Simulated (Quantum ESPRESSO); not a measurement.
# NaI (Fm-3m): zone-centre phonons, part 3 of 4

Which modes does NaI (Fm-3m) have at the zone centre?

Quantum ESPRESSO 7.5; DFT LDA, scalar-relativistic, plane waves, PseudoDojo norm-conserving pseudopotentials.

So far. Step 6 (Modes with the sum rule): The rule moves no optical mode by more than 0.2 cm⁻¹. Step 7 (The LO-TO splitting (1 0 0)): The field moves one mode, from 130 to 180 cm⁻¹; the others stay.

## 9. Zone-centre response, volume × 0.94

It starts from a fresh copy of the ground state of step 8.

File ph.in:

```
phonons
&inputph
   prefix = 'x'
   outdir = './tmp'
   fildyn = 's.dyn'
   tr2_ph = 1.0d-18
   epsil = .true.
/
0.000000000000 0.000000000000 0.000000000000
```

Run with:

```sh
$ OMP_NUM_THREADS=1 mpirun -n 4 ph.x -nk 4 -in ph.in > ph.out
```

The log of the run:

```text
[banners, grids, parts of the stress and lines that vanish by symmetry left out]
[banner, memory and clock lines left out]
Program PHONON v.7.5

     ./tmp/x.save/

     IMPORTANT: XC functional enforced from input :
     Exchange-correlation= PW
                           (   1   4   0   0   0   0   0)
     Any further DFT definition will be discarded
     Please, verify this is what you really want

     G-vector sticks info

     Reading collected, re-writing distributed wavefunctions in ./tmp/

     Number and degeneracy of irreps per q-point
       N         xq(1)         xq(2)         xq(3)   N irreps
       1   0.000000000   0.000000000   0.000000000       2
        3   3

     Calculation of q =    0.0000000   0.0000000   0.0000000

     phonons

     bravais-lattice index     =            2
     lattice parameter (alat)  =      11.5936  a.u.
     unit-cell volume          =     389.5737 (a.u.)^3
     number of atoms/cell      =            2
     number of atomic types    =            2
     kinetic-energy cut-off    =      97.0000  Ry
     charge density cut-off    =     388.0000  Ry
     convergence threshold     =      1.0E-18
     beta                      =       0.7000
     number of iterations used =            4
     Exchange-correlation= PW
                           (   1   4   0   0   0   0   0)

     celldm(1)=   11.59355  celldm(2)=    0.00000  celldm(3)=    0.00000
     celldm(4)=    0.00000  celldm(5)=    0.00000  celldm(6)=    0.00000

     crystal axes: (cart. coord. in units of alat)
               a(1) = ( -0.5000  0.0000  0.5000 )
               a(2) = (  0.0000  0.5000  0.5000 )
               a(3) = ( -0.5000  0.5000  0.0000 )

     reciprocal axes: (cart. coord. in units 2 pi/alat)
               b(1) = ( -1.0000 -1.0000  1.0000 )
               b(2) = (  1.0000  1.0000  1.0000 )
               b(3) = ( -1.0000  1.0000 -1.0000 )

     Atoms inside the unit cell:

     Cartesian axes

     site n.  atom      mass           positions (alat units)
        1  Na     22.9898   tau(    1) = (    0.00000    0.00000    0.00000  )
        2  I     126.9045   tau(    2) = (   -0.50000    0.50000    0.50000  )

     Computing dynamical matrix for
                    q = (   0.0000000   0.0000000   0.0000000 )

     49 Sym.Ops. (with q -> -q+G )

     G cutoff = 1321.0068  (  50333 G-vectors)     FFT grid: ( 54, 54, 54)
     number of k points=    29
                       cart. coord. in units 2pi/alat
        k(    1) = (   0.0000000   0.0000000   0.0000000), wk =   0.0039062
        k(    2) = (  -0.1250000   0.1250000  -0.1250000), wk =   0.0312500
        k(    3) = (  -0.2500000   0.2500000  -0.2500000), wk =   0.0312500
        [... further k-points left out ...]

     PseudoPot. # 1 for Na read from file:
     ./pseudo/Na.upf
     Pseudo is Norm-conserving, Zval =  9.0
     Using radial grid of 1968 points,  4 beta functions with:
                l(1) =   0
                l(2) =   0
                l(3) =   1
                l(4) =   1

     PseudoPot. # 2 for I  read from file:
     ./pseudo/I.upf
     Pseudo is Norm-conserving + core correction, Zval =  7.0
     Using radial grid of 1182 points,  6 beta functions with:
                l(1) =   0
                l(2) =   0
                l(3) =   1
                l(4) =   1
                l(5) =   2
                l(6) =   2

     Mode symmetry, O_h (m-3m)  point group:

     Electric field:
     Dielectric constant
     Born effective charges as d Force / d E

     Atomic displacements:
     There are    2 irreducible representations

     Representation     1      3 modes -  To be done

     Representation     2      3 modes -  To be done

     Alpha used in Ewald sum =   2.8000

     Electric Fields Calculation

      iter #   1   av.it.:   6.5
      thresh= 1.000E-02 alpha_mix =  0.700 |ddv_scf|^2 =  5.926E-08

      iter #   2   av.it.:  12.5
      thresh= 2.434E-05 alpha_mix =  0.700 |ddv_scf|^2 =  5.546E-09

      iter #   3   av.it.:  12.3
      thresh= 7.447E-06 alpha_mix =  0.700 |ddv_scf|^2 =  1.885E-11

      iter #   4   av.it.:  12.5
      thresh= 4.342E-07 alpha_mix =  0.700 |ddv_scf|^2 =  1.167E-13

      iter #   5   av.it.:  12.8
      thresh= 3.416E-08 alpha_mix =  0.700 |ddv_scf|^2 =  6.287E-16

      iter #   6   av.it.:  12.9
      thresh= 2.507E-09 alpha_mix =  0.700 |ddv_scf|^2 =  3.910E-18

      iter #   7   av.it.:  13.4
      thresh= 1.977E-10 alpha_mix =  0.700 |ddv_scf|^2 =  2.934E-20

     End of electric fields calculation

          Dielectric constant in cartesian axis

          (       3.758387412       0.000000000       0.000000000 )
          (       0.000000000       3.758387412      -0.000000000 )
          (       0.000000000      -0.000000000       3.758387412 )

          Effective charges (d Force / dE) in cartesian axis without acoustic sum rule applied (asr)

           atom    1  Na    Mean Z*:        1.13783
      Ex  (        1.13783       -0.00000        0.00000 )
      Ey  (       -0.00000        1.13783        0.00000 )
      Ez  (        0.00000        0.00000        1.13783 )
           atom    2  I     Mean Z*:       -1.14005
      Ex  (       -1.14005        0.00000        0.00000 )
      Ey  (        0.00000       -1.14005       -0.00000 )
      Ez  (        0.00000       -0.00000       -1.14005 )

          Effective charges Sum: Mean:       -0.00221
             -0.00221        0.00000        0.00000
              0.00000       -0.00221       -0.00000
              0.00000       -0.00000       -0.00221

          Effective charges (d Force / dE) in cartesian axis with asr applied:
           atom    1  Na    Mean Z*:        1.13894
      E*x (        1.13894       -0.00000       -0.00000 )
      E*y (       -0.00000        1.13894        0.00000 )
      E*z (       -0.00000        0.00000        1.13894 )
           atom    2  I     Mean Z*:       -1.13894
      E*x (       -1.13894        0.00000        0.00000 )
      E*y (        0.00000       -1.13894       -0.00000 )
      E*z (        0.00000       -0.00000       -1.13894 )

     Representation #   1 modes #   1   2   3

     Self-consistent Calculation

      iter #   1   av.it.:   5.9
      thresh= 1.000E-02 alpha_mix =  0.700 |ddv_scf|^2 =  2.944E-08

      iter #   2   av.it.:  13.0
      thresh= 1.716E-05 alpha_mix =  0.700 |ddv_scf|^2 =  2.211E-09

      iter #   3   av.it.:  12.8
      thresh= 4.702E-06 alpha_mix =  0.700 |ddv_scf|^2 =  2.406E-11

      iter #   4   av.it.:  12.8
      thresh= 4.905E-07 alpha_mix =  0.700 |ddv_scf|^2 =  3.306E-14

      iter #   5   av.it.:  13.7
      thresh= 1.818E-08 alpha_mix =  0.700 |ddv_scf|^2 =  1.067E-15

      iter #   6   av.it.:  13.3
      thresh= 3.266E-09 alpha_mix =  0.700 |ddv_scf|^2 =  6.793E-18

      iter #   7   av.it.:  13.7
      thresh= 2.606E-10 alpha_mix =  0.700 |ddv_scf|^2 =  3.567E-20

     End of self-consistent calculation

     Convergence has been achieved

     Representation #   2 modes #   4   5   6

     Self-consistent Calculation

      iter #   1   av.it.:   8.0
      thresh= 1.000E-02 alpha_mix =  0.700 |ddv_scf|^2 =  5.054E-07

      iter #   2   av.it.:  13.6
      thresh= 7.109E-05 alpha_mix =  0.700 |ddv_scf|^2 =  6.440E-09

      iter #   3   av.it.:  13.4
      thresh= 8.025E-06 alpha_mix =  0.700 |ddv_scf|^2 =  4.418E-10

      iter #   4   av.it.:  12.9
      thresh= 2.102E-06 alpha_mix =  0.700 |ddv_scf|^2 =  2.014E-12

      iter #   5   av.it.:  13.7
      thresh= 1.419E-07 alpha_mix =  0.700 |ddv_scf|^2 =  1.678E-14

      iter #   6   av.it.:  13.5
      thresh= 1.295E-08 alpha_mix =  0.700 |ddv_scf|^2 =  5.813E-17

      iter #   7   av.it.:  13.6
      thresh= 7.625E-10 alpha_mix =  0.700 |ddv_scf|^2 =  2.992E-18

      iter #   8   av.it.:  13.8
      thresh= 1.730E-10 alpha_mix =  0.700 |ddv_scf|^2 =  6.650E-21

     End of self-consistent calculation

     Convergence has been achieved

     Number of q in the star =    1
     List of q in the star:
          1   0.000000000   0.000000000   0.000000000

          Dielectric constant in cartesian axis

          (       3.758387412       0.000000000       0.000000000 )
          (       0.000000000       3.758387412      -0.000000000 )
          (       0.000000000      -0.000000000       3.758387412 )

          Effective charges (d Force / dE) in cartesian axis without acoustic sum rule applied (asr)

           atom    1  Na    Mean Z*:        1.13783
      Ex  (        1.13783       -0.00000        0.00000 )
      Ey  (       -0.00000        1.13783        0.00000 )
      Ez  (        0.00000        0.00000        1.13783 )
           atom    2  I     Mean Z*:       -1.14005
      Ex  (       -1.14005        0.00000        0.00000 )
      Ey  (        0.00000       -1.14005       -0.00000 )
      Ez  (        0.00000       -0.00000       -1.14005 )

          Effective charges Sum: Mean:       -0.00221
             -0.00221        0.00000        0.00000
              0.00000       -0.00221       -0.00000
              0.00000       -0.00000       -0.00221

          Effective charges (d Force / dE) in cartesian axis with asr applied:
           atom    1  Na    Mean Z*:        1.13894
      E*x (        1.13894       -0.00000       -0.00000 )
      E*y (       -0.00000        1.13894        0.00000 )
      E*z (       -0.00000        0.00000        1.13894 )
           atom    2  I     Mean Z*:       -1.13894
      E*x (       -1.13894        0.00000        0.00000 )
      E*y (        0.00000       -1.13894       -0.00000 )
      E*z (        0.00000       -0.00000       -1.13894 )

     Diagonalizing the dynamical matrix

     q = (    0.000000000   0.000000000   0.000000000 )

 **************************************************************************
     freq (    1) =       0.047628 [THz] =       1.588708 [cm-1]
     freq (    2) =       0.047628 [THz] =       1.588708 [cm-1]
     freq (    3) =       0.047628 [THz] =       1.588708 [cm-1]
     freq (    4) =       4.538162 [THz] =     151.376790 [cm-1]
     freq (    5) =       4.538162 [THz] =     151.376790 [cm-1]
     freq (    6) =       4.538162 [THz] =     151.376790 [cm-1]
 **************************************************************************

     Mode symmetry, O_h (m-3m)  point group:

     freq (   1-   3) =          1.6  [cm-1]   --> T_1u G_15  G_4- I
     freq (   4-   6) =        151.4  [cm-1]   --> T_1u G_15  G_4- I
```

Run time: 4.4 min. Hardware: 4 MPI ranks of Arm Neoverse V1, shared host.

This step gave:

```
miss of the charge sum rule                                       : 0.002220 e
largest acoustic frequency at the zone centre before the sum rule : 1.59 cm⁻¹
highest optical zone-centre mode (no LO-TO term)                  : 151.4 cm⁻¹
lowest optical zone-centre mode                                   : 151.4 cm⁻¹
mean high-frequency dielectric constant                           : 3.758
largest Born charge in size (third of the trace)                  : 1.14 e
```

Born charge (rows field, columns displacement), before the sum rule (e), principal values of the symmetric part by kind of site:

| atom | atoms with these values | low | middle | high | mean |
| --- | --- | --- | --- | --- | --- |
| Na1 | 1 | 1.14 | 1.14 | 1.14 | 1.14 |
| I2 | 1 | -1.14 | -1.14 | -1.14 | -1.14 |

In full for I2:

```
-1.14  0.00  0.00
 0.00 -1.14  0.00
 0.00  0.00 -1.14
```

High-frequency dielectric tensor:

```
3.76 0.00 0.00
0.00 3.76 0.00
0.00 0.00 3.76
```

The highest optical mode without the LO-TO term lies at 151.4 cm⁻¹.

## 10. Self-consistent run for the response, volume × 0.97

File scf.in:

```
&control
   calculation = 'scf'
   prefix = 'x'
   outdir = './tmp'
   pseudo_dir = './pseudo'
   tprnfor = .true.
   tstress = .true.
/
&system
   ibrav = 2
   celldm(1) = 11.71559866
   nat = 2
   ntyp = 2
   ecutwfc = 97.0
   occupations = 'fixed'
   nbnd = 10
/
&electrons
   conv_thr = 1.0d-12
   mixing_beta = 0.7
   electron_maxstep = 100
/
ATOMIC_SPECIES
 Na     22.9898  Na.upf
 I     126.9045  I.upf
ATOMIC_POSITIONS crystal
 Na     0.000000000   0.000000000   0.000000000
 I      0.500000000   0.500000000   0.500000000
K_POINTS automatic
 8 8 8 0 0 0
```

Run with:

```sh
$ OMP_NUM_THREADS=1 mpirun -n 4 pw.x -nk 4 -in scf.in > scf.out
```

The log of the run:

```text
[banners, grids, parts of the stress and lines that vanish by symmetry left out]
[banner, memory and clock lines left out]
Program PWSCF v.7.5

[...]
kinetic-energy cutoff     =      97.0000  Ry
     charge density cutoff     =     388.0000  Ry
     scf convergence threshold =      1.0E-12
[...]
Exchange-correlation= SLA  PW   NOGX NOGC
                           (   1   4   0   0   0   0   0)
[...]
48 Sym. Ops., with inversion, found
[...]
number of k points=    29
[...]
End of self-consistent calculation
[...]
highest occupied, lowest unoccupied level (ev):     2.6521    6.3614
!    total energy              =    -117.44524905 Ry
[...]
convergence has been achieved in  10 iterations
[...]
atom    1 type  1   force =    -0.00000000   -0.00000000   -0.00000000
     atom    2 type  2   force =     0.00000000   -0.00000000    0.00000000
     Total force =     0.000000     Total SCF correction =     0.000000
[...]
total   stress  (Ry/bohr**3)                   (kbar)     P=        6.74
[...]
XML data file, charge density, pseudopotentials, collected wavefunctions
```

The job ended after 14 s (4 MPI ranks).

This step gave:

* volume per atom: 29.79 Å³
* pressure: 0.674 GPa
* gap on the k-mesh: 3.709 eV

## 11. Zone-centre response, volume × 0.97

It starts from a fresh copy of the ground state of step 10.

ph.in is that of step 9.

Run with:

```sh
$ OMP_NUM_THREADS=1 mpirun -n 4 ph.x -nk 4 -in ph.in > ph.out
```

The log of the run:

```text
[banners, grids, parts of the stress and lines that vanish by symmetry left out]
[banner, memory and clock lines left out]
Program PHONON v.7.5

[...]
Exchange-correlation= PW
                           (   1   4   0   0   0   0   0)
[...]
kinetic-energy cut-off    =      97.0000  Ry
     charge density cut-off    =     388.0000  Ry
     convergence threshold     =      1.0E-18
[...]
Exchange-correlation= PW
                           (   1   4   0   0   0   0   0)
[...]
q = (   0.0000000   0.0000000   0.0000000 )
     49 Sym.Ops. (with q -> -q+G )
     G cutoff = 1348.9659  (  51733 G-vectors)     FFT grid: ( 54, 54, 54)
     number of k points=    29
[...]
Mode symmetry, O_h (m-3m)  point group:
[...]
Dielectric constant
[...]
End of electric fields calculation
          Dielectric constant in cartesian axis
          (       3.698432860       0.000000000      -0.000000000 )
[...]
Ey  (        0.00000        1.15323       -0.00000 )
      Ez  (       -0.00000       -0.00000        1.15323 )
           atom    2  I     Mean Z*:       -1.15533
      Ex  (       -1.15533       -0.00000       -0.00000 )
      Ey  (       -0.00000       -1.15533        0.00000 )
      Ez  (       -0.00000       -0.00000       -1.15533 )
          Effective charges Sum: Mean:       -0.00210
[...]
Effective charges (d Force / dE) in cartesian axis with asr applied:
           atom    1  Na    Mean Z*:        1.15428
[...]
atom    2  I     Mean Z*:       -1.15428
[...]
q = (    0.000000000   0.000000000   0.000000000 )
[...]
freq (    1) =       0.061987 [THz] =       2.067656 [cm-1]
     freq (    2) =       0.061987 [THz] =       2.067656 [cm-1]
     freq (    3) =       0.061987 [THz] =       2.067656 [cm-1]
     freq (    4) =       4.215360 [THz] =     140.609276 [cm-1]
     freq (    5) =       4.215360 [THz] =     140.609276 [cm-1]
     freq (    6) =       4.215360 [THz] =     140.609276 [cm-1]
[...]
Mode symmetry, O_h (m-3m)  point group:
     freq (   1-   3) =          2.1  [cm-1]   --> T_1u G_15  G_4- I
     freq (   4-   6) =        140.6  [cm-1]   --> T_1u G_15  G_4- I
```

Run time: 4.5 min. Hardware: 4 MPI ranks; 18 min of CPU time.

Read from the output:

```
miss of the charge sum rule                                       : 0.002100 e
largest acoustic frequency at the zone centre before the sum rule : 2.07 cm⁻¹
highest optical zone-centre mode (no LO-TO term)                  : 140.6 cm⁻¹
lowest optical zone-centre mode                                   : 140.6 cm⁻¹
mean high-frequency dielectric constant                           : 3.698
largest Born charge in size (third of the trace)                  : 1.155 e
```

Born charge (rows field, columns displacement), before the sum rule (e), principal values of the symmetric part by kind of site:

| atom | atoms with these values | low | middle | high | mean |
| --- | --- | --- | --- | --- | --- |
| Na1 | 1 | 1.15 | 1.15 | 1.15 | 1.15 |
| I2 | 1 | -1.16 | -1.16 | -1.16 | -1.16 |

In full for Na1:

```
1.15 0.00 0.00
0.00 1.15 0.00
0.00 0.00 1.15
```

The highest optical mode without the LO-TO term lies at 140.6 cm⁻¹, -10.8 from the run before.

## 12. Self-consistent run for the response, volume × 1.03

scf.in, as its differences from that of step 10:

```diff
@@ -10,3 +10,3 @@
    ibrav = 2
-   celldm(1) = 11.71559866
+   celldm(1) = 11.9523412
    nat = 2
```

Run with:

```sh
$ OMP_NUM_THREADS=1 mpirun -n 4 pw.x -nk 4 -in scf.in > scf.out
```

The log of the run:

```text
[banners, grids, parts of the stress and lines that vanish by symmetry left out]
[banner, memory and clock lines left out]
Program PWSCF v.7.5

[...]
kinetic-energy cutoff     =      97.0000  Ry
     charge density cutoff     =     388.0000  Ry
     scf convergence threshold =      1.0E-12
[...]
Exchange-correlation= SLA  PW   NOGX NOGC
                           (   1   4   0   0   0   0   0)
[...]
48 Sym. Ops., with inversion, found
[...]
number of k points=    29
[...]
End of self-consistent calculation
[...]
highest occupied, lowest unoccupied level (ev):     2.1134    5.6345
!    total energy              =    -117.44527995 Ry
[...]
convergence has been achieved in  10 iterations
[...]
atom    1 type  1   force =     0.00000000    0.00000000    0.00000000
     atom    2 type  2   force =     0.00000000    0.00000000    0.00000000
     Total force =     0.000000     Total SCF correction =     0.000000
[...]
total   stress  (Ry/bohr**3)                   (kbar)     P=       -5.74
[...]
XML data file, charge density, pseudopotentials, collected wavefunctions
```

The job ended after 14 s (4 MPI ranks; 56 s of CPU time).

This step gave:

```yaml
volume_per_atom: 31.63 Å³
pressure: -0.5740 GPa
gap_on_the_k_mesh: 3.521 eV
```

## 13. Zone-centre response, volume × 1.03

It starts from a fresh copy of the ground state of step 12.

ph.in is that of step 11.

Run with:

```sh
$ OMP_NUM_THREADS=1 mpirun -n 4 ph.x -nk 4 -in ph.in > ph.out
```

The log of the run:

```text
[banners, grids, parts of the stress and lines that vanish by symmetry left out]
[banner, memory and clock lines left out]
Program PHONON v.7.5

[...]
Exchange-correlation= PW
                           (   1   4   0   0   0   0   0)
[...]
kinetic-energy cut-off    =      97.0000  Ry
     charge density cut-off    =     388.0000  Ry
     convergence threshold     =      1.0E-18
[...]
Exchange-correlation= PW
                           (   1   4   0   0   0   0   0)
[...]
q = (   0.0000000   0.0000000   0.0000000 )
     49 Sym.Ops. (with q -> -q+G )
     G cutoff = 1404.0351  (  55345 G-vectors)     FFT grid: ( 54, 54, 54)
     number of k points=    29
[...]
Mode symmetry, O_h (m-3m)  point group:
[...]
Dielectric constant
[...]
End of electric fields calculation
          Dielectric constant in cartesian axis
          (       3.589013862       0.000000000       0.000000000 )
[...]
Ey  (       -0.00000        1.18045       -0.00000 )
      Ez  (        0.00000       -0.00000        1.18045 )
           atom    2  I     Mean Z*:       -1.18237
      Ex  (       -1.18237       -0.00000       -0.00000 )
      Ey  (       -0.00000       -1.18237        0.00000 )
      Ez  (       -0.00000        0.00000       -1.18237 )
          Effective charges Sum: Mean:       -0.00191
[...]
Effective charges (d Force / dE) in cartesian axis with asr applied:
           atom    1  Na    Mean Z*:        1.18141
[...]
atom    2  I     Mean Z*:       -1.18141
[...]
q = (    0.000000000   0.000000000   0.000000000 )
[...]
freq (    1) =       0.067786 [THz] =       2.261097 [cm-1]
     freq (    2) =       0.067786 [THz] =       2.261097 [cm-1]
     freq (    3) =       0.067786 [THz] =       2.261097 [cm-1]
     freq (    4) =       3.612706 [THz] =     120.506890 [cm-1]
     freq (    5) =       3.612706 [THz] =     120.506890 [cm-1]
     freq (    6) =       3.612706 [THz] =     120.506890 [cm-1]
[...]
Mode symmetry, O_h (m-3m)  point group:
     freq (   1-   3) =          2.3  [cm-1]   --> T_1u G_15  G_4- I
     freq (   4-   6) =        120.5  [cm-1]   --> T_1u G_15  G_4- I
```

The job ended after 4.7 min (4 MPI ranks).

Numbers from this step:

```
miss of the charge sum rule                                       : 0.001920 e
largest acoustic frequency at the zone centre before the sum rule : 2.26 cm⁻¹
highest optical zone-centre mode (no LO-TO term)                  : 120.5 cm⁻¹
lowest optical zone-centre mode                                   : 120.5 cm⁻¹
mean high-frequency dielectric constant                           : 3.589
largest Born charge in size (third of the trace)                  : 1.182 e
```

Born charge (rows field, columns displacement), before the sum rule (e), principal values of the symmetric part by kind of site:

| atom | atoms with these values | low | middle | high | mean |
| --- | --- | --- | --- | --- | --- |
| Na1 | 1 | 1.18 | 1.18 | 1.18 | 1.18 |
| I2 | 1 | -1.18 | -1.18 | -1.18 | -1.18 |

In full for Na1:

```
1.18 0.00 0.00
0.00 1.18 0.00
0.00 0.00 1.18
```

The highest optical mode without the LO-TO term lies at 120.5 cm⁻¹, -20.1 from the run before.

(Continued in part 4 of 4.)

[Host names and launcher messages were left out of these logs when they were recorded.]

[Logs are printed without paths, hosts, clocks, repeated set-up lines and the standing remarks that a program may print on its own settings, such as how far it seeks lower states.]

[Hosts, paths, dates, database ids (printed as entryN), source tags and the programs' standing remarks are cut or masked in the printed files.]
